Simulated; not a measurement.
**A trial form of GaP2**

Computed with DFT PBE, scalar-relativistic, plane waves, PAW. Cutoff 420 eV, Gaussian smearing, Γ-centred meshes. Cell and atoms relax first on a coarse mesh, the cell is then made exact in the group found at 0.06 to 0.08 Å, and last on a converged mesh; the steps can't lower the symmetry of their start. No spin polarisation.

This trial cell of GaP2 was written down by chemical analogy (P-3m1, No. 164). Its size is a guess.

```cif
data_structure
_symmetry_space_group_name_H-M 'P-3m1'
_symmetry_Int_Tables_number 164
_cell_length_a 3.7000
_cell_length_b 3.7000
_cell_length_c 9.9000
_cell_angle_alpha 90.000
_cell_angle_beta 90.000
_cell_angle_gamma 120.000
_cell_volume 117.37
loop_
_atom_site_label
_atom_site_type_symbol
_atom_site_symmetry_multiplicity
_atom_site_Wyckoff_symbol
_atom_site_fract_x
_atom_site_fract_y
_atom_site_fract_z
_atom_site_occupancy
Ga1 Ga 2 d 0.66667 0.33333 0.72600 1
P1 P 2 d 0.33333 0.66667 0.03600 1
P2 P 2 d 0.66667 0.33333 0.38000 1
```

Energies over the elements count from the elements' standard structures at the same level, with no fitted energy shifts. The references include black phosphorus.

Problem. Which structure results?

Solution. The symmetry stays P-3m1 (No. 164). The volume per atom grows by 8.9 %, from 19.6 to 21.3 Å³. The shortest distance goes from 2.25 Å (P–P) to 2.31 Å (Ga–P). Conventional cell: a = 3.815 Å, c = 10.142 Å. Around Ga lie 3 P at 2.31 Å and 1 P at 2.53 Å; P on its first site has 3 P at 2.37 Å and 1 Ga at 2.53 Å; P on its second site is surrounded by 3 Ga at 2.31 Å.

```xyz
6
Lattice="3.8150 0.0000 0.0000 -1.9075 3.3039 0.0000 0.0000 0.0000 10.1422" Properties=species:S:1:pos:R:3 pbc="T T T"
Ga    1.9075    1.1013    7.1729
Ga    0.0000    2.2026    2.9693
P     0.0000    2.2026    0.4396
P     1.9075    1.1013    9.7026
P     1.9075    1.1013    3.6805
P     0.0000    2.2026    6.4616
```

Problem. How does it come out in energy, and is it a metal?

Solution. The formation energy is +0.05 eV/atom and the gap on the 12×12×4 mesh of the 6-atom cell is 0 eV (a metal).

A positive value: parting into the elements would lower its energy.

The last run used Gaussian smearing of 0.10 eV. Weakly bound directions are ill-defined at this level, which has no dispersion term. The reference form of P is held partly by dispersion forces, which this level lacks. A structure relaxed within its symmetry needn't be a true minimum. Another cell of the same search, in Pnnm, lies 93 meV/atom lower, so this cell isn't the stable form at this level.

Cost: 3 of the runs behind this (PBE cell relaxation; inputs of 6 atoms) needed 9.3 to 59 s of wall time each, on one thread of Intel Xeon 6975P-C (Granite Rapids). Launch command: `dft run input.yaml --threads 1 --pin off --max-ram 2560MiB --backend cpu --events-out ev --progress --plain --runs-dir out`. The hosts were shared with other jobs. The program was a development build.
